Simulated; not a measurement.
Method: DFT PBE, scalar-relativistic, plane waves, PAW. Settings: cutoff 420 eV, Γ-centred meshes spaced at most about 0.3 Å⁻¹, and about 0.25 Å⁻¹ or finer for metals (2π included), Gaussian smearing. No spin polarisation.

These are static total energies at zero pressure.

Two relaxed structures of MgGaC4N4:

1.

Space group P-43m (No. 215). a = 5.987 Å, b = 5.987 Å, c = 5.987 Å, α = 90.00°, β = 90.00°, γ = 90.00°
```
atom  site  symmetry       x       y       z
  Mg    1b      -43m  0.5000  0.5000  0.5000
  Ga    1a      -43m  0.0000  0.0000  0.0000
   C    4e       .3m  0.1900  0.1900  0.1900
   N    4e       .3m  0.3031  0.3031  0.3031
```

2.

Space group Cmmm (No. 65). a = 7.419 Å, b = 8.063 Å, c = 7.488 Å, α = 90.00°, β = 90.00°, γ = 90.00°
```
atom  site  symmetry       x       y       z
  Mg    2c       mmm  0.5000  0.0000  0.5000
  Ga    2a       mmm  0.0000  0.0000  0.0000
   C    8o       .m.  0.8071  0.0000  0.8077
   N    8o       .m.  0.6974  0.0000  0.6955
```

Question: Which would you expect to be lower, and how large is the difference?

Answer: Cell 1 is lower, by 83 meV/atom. Cell 1 has space group P-43m (No. 215), 21.5 Å³/atom and no gap on its mesh; cell 2 has space group Cmmm (No. 65), 22.4 Å³/atom and no gap. The shortest distance is 1.17 Å (C–N) in cell 1 and 1.17 Å (C–N) in cell 2. Even the lower one lies +0.23 eV/atom against the reference forms of the elements (uncorrected), so neither is stable at this level. In cell 1, Mg has 4 N at 2.04 Å; around Ga lie 4 C at 1.97 Å; C has 1 N at 1.17 Å and 1 Ga at 1.97 Å; around N lie 1 C at 1.17 Å and 1 Mg at 2.04 Å. In cell 2, Mg is surrounded by 4 N at 2.07 Å; Ga has 4 C at 2.03 Å; C has 1 N at 1.17 Å and 1 Ga at 2.03 Å; around N lie 1 C at 1.17 Å and 1 Mg at 2.07 Å. Both come from invented guesses.

Weakly bound directions are ill-defined at this level, which has no dispersion term (Cmmm), and this can change margins and order among such cells. In P-43m, Cmmm an odd number of electrons in the primitive cell allows no gap without spin; a larger cell or a magnetic state could open one. Cells relaxed within their symmetry can be saddle points.
